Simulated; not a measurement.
CSiFF, CGeFF, CSnFF: one prototype (chair-type functionalised monolayer), with Si, Ge, Sn on the same site. Each was relaxed with r2SCAN in a plane-wave code, and the gaps are read on those cells (d direct, i indirect). No spin polarisation and no zero-point or thermal terms; whether a cell exists isn't addressed.

| compound | a (Å) | gap, PBE (eV) | gap, r2SCAN (eV) | gap, HSE06 (eV) |
| --- | --- | --- | --- | --- |
| CGeFF | 3.297 | 1.86 d (Γ) | 2.17 d (Γ) | 3.10 d (Γ) |
| CSnFF | 3.673 | 1.19 d (Γ) | 1.41 d (Γ) | 2.18 d (Γ) |

Problem. Fill in the row for CSiFF.

Solution.

| compound | a (Å) | gap, PBE (eV) | gap, r2SCAN (eV) | gap, HSE06 (eV) |
| --- | --- | --- | --- | --- |
| CSiFF | 3.138 | 1.94 d (Γ) | 2.34 d (Γ) | 3.36 d (Γ) |

C has 1 F at 1.43 Å; Si has 1 F at 1.59 Å; F has 1 C at 1.43 Å; F has 1 Si at 1.59 Å.

The runs are scalar-relativistic, without spin-orbit coupling.

The meshes of the hybrids are coarse, so their gaps aren't converged to the digits shown.

For some runs the program warns that the potential is rough where the density is thin, which bears on the empty states there.

Time and hardware: 15 timed runs behind this (inputs of 4 atoms) took 3.3 s to 1.9 min of wall time each (median 19 s), on 4 threads of Arm Neoverse V2 or Intel Xeon 6975P-C (Granite Rapids). The hosts were shared with other jobs. The program was a development build.
